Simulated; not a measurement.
Theory: DFT PBE, scalar-relativistic, plane waves, PAW. Cutoff 420 eV, Γ-centred meshes of about 0.25 Å⁻¹ or finer for metals and 0.3 Å⁻¹ for insulators (2π included), Gaussian smearing. No spin polarisation.

This relaxed Ti₃Ge₄ cell comes from a structure search over trial cells.

```cif
data_structure
_symmetry_space_group_name_H-M 'C2/m'
_symmetry_Int_Tables_number 12
_cell_length_a 20.6481
_cell_length_b 3.6583
_cell_length_c 3.0345
_cell_angle_alpha 90.000
_cell_angle_beta 90.633
_cell_angle_gamma 90.000
_cell_volume 229.20
loop_
_atom_site_label
_atom_site_type_symbol
_atom_site_symmetry_multiplicity
_atom_site_Wyckoff_symbol
_atom_site_fract_x
_atom_site_fract_y
_atom_site_fract_z
_atom_site_occupancy
Ti1 Ti 4 i 0.85720 0.00000 0.26180 1
Ti2 Ti 2 c 0.00000 0.00000 0.50000 1
Ge1 Ge 4 i 0.78877 0.50000 0.74503 1
Ge2 Ge 4 i 0.92879 0.50000 0.88010 1
```

Task: Does it survive phonon and random-displacement tests?

Result: As far as tested, yes. The phonons at Γ show no imaginary mode. (Phonon run: 8×8×10 k mesh, Gaussian smearing of 0.10 eV.) After random moves of the atoms it relaxes back. Other q points weren't tested. The optical modes at Γ run from 76 to 281 cm⁻¹. Ti on a site of symmetry m is surrounded by 6 Ge at 2.63–2.78 Å, 3 Ge at 3.00–3.01 Å and 3 Ti at 3.03 Å; around Ti on a site of symmetry 2/m lie 4 Ge at 2.62 Å, 4 Ge at 3.00 Å and 4 Ti at 3.03 Å; around Ge on its first site lie 4 Ti at 2.75–2.78 Å, 7 Ge at 2.84–3.03 Å and 1 Ti at 3.01 Å; Ge on its second site is surrounded by 4 Ti at 2.62–2.63 Å, 4 Ge at 2.92–3.03 Å and 4 Ti at 3.00 Å.

Phonons of metals hang on the k mesh and the smearing.

Wall times, where recorded: PBE cell relaxation (7 atoms), 4.1 min on one thread; PBE phonon run, 8.3 min on 3 threads. They ran on Intel Xeon 6975P-C (Granite Rapids). Launch command of the longer: `dft run input.yaml --threads 3 --pin off --max-ram 7680MiB --backend cpu --events-out ev --progress --plain --runs-dir out`. The times give a sense of scale, and aren't a controlled comparison. The hosts were shared, so the times are rough. The program was a development build.
